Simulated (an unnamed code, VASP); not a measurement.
# One calculation of WC, two programs

The input INCAR:

```
SYSTEM = WC
PREC = Accurate
ENCUT = 600
EDIFF = 1E-7
ISMEAR = 0
SIGMA = 0.1
LREAL = .FALSE.
LASPH = .TRUE.
NELM = 80
ALGO = Normal
ISIF = 3
LWAVE = .FALSE.
LCHARG = .FALSE.
GGA = PE
IBRION = 2
NSW = 90
EDIFFG = -0.04
```

The input KPOINTS:

```
regular mesh
0
G
  6 6 4
  0 0 0
```

POSCAR

```
WC
1.0
    2.8150623400      0.0000000000      0.0000000000
    0.0000000000      2.8150623400      0.0000000000
    0.0000000000      0.0000000000      3.8566258500
W C
1 1
Direct
    0.0000000000      0.0000000000      0.0000000000
    0.5000000000      0.5000000000      0.5000000000
```

Input for the unnamed code:

```yaml
crystal:
  lattice:
    - [2.81506234, 0.0, 0.0]
    - [0.0, 2.81506234, 0.0]
    - [0.0, 0.0, 3.85662585]
  atoms:
    - { symbol: W, position: [0.0, 0.0, 0.0] }
    - { symbol: C, position: [0.5, 0.5, 0.5] }
basis:
  ecutwfc: 420
kpoints:
  mp_grid: { grid: [6, 6, 4] }
hamiltonian:
  xc: pbe
scf:
  occupations: { method: gaussian, width: 0.1 }
  lower_state_search: "off"
output:
  forces: true
  stress: true
  eigenvalues: true
relax:
  adjacent_minimum: "off"
  f_tol: 0.04
  max_steps: 70
  cell: { stress_tol: 0.4 }
```

Change from the starting cell: species swapped into the FePt type (P4/mmm, No. 123).

Alike in both runs: task relaxation of cell and atoms; functional PBE; k mesh 6 × 6 × 4; occupations gaussian, width 0.1 eV; no spin polarisation.

```csv
,VASP,unnamed code
version,VASP 6.6.1,unnamed code
potentials or method,"VASP PAW PBE potentials, release 64 (W_sv, C)","scalar-relativistic, plane waves, PAW"
plane-wave cutoff (eV),600,420
valence electrons in the cell,18,18
```

|  | VASP | unnamed code | unnamed code less VASP |
| --- | --- | --- | --- |
| gap on the k mesh at the Fermi level, each at its own relaxed structure (eV) | none | none | - |
| relaxed volume (Å³/atom) | 10.17 | 10.15 | -0.021 |
| relaxed cell length with the largest relative difference (Å) | 2.746 | 2.744 | -0.0023 |
| energy change over the relaxation (meV/atom) | -1950 | -1966 | -15.7 |

A gap of «none» marks a metal or a gap that the smearing closes.

Caveats: the k mesh is coarse (spacing up to 0.41 Å⁻¹), so the values aren't converged; the volume moved by over 15 % (VASP). Spin-orbit coupling is left out, which matters for the levels of W.

Cost of the runs:

|  | unnamed code | VASP |
| --- | --- | --- |
| wall time | 7.6 s | not given |
| run on | 1 thread | 1 core |
| processor | Intel Xeon Platinum 8488C (Sapphire Rapids) | Intel Xeon 6975P-C |
| launch command | `dft run input.yaml --threads 1 --pin off --max-ram 2560MiB --backend cpu --events-out ev --progress --plain --runs-dir out` | `mpirun -np 1 vasp_std > vasp.out` |

Each run was timed once on a host shared with other jobs, which can slow it. The unnamed code's time covers its whole relaxation, of 12 steps. The unnamed code was a development build. These times show the scale of the cost.
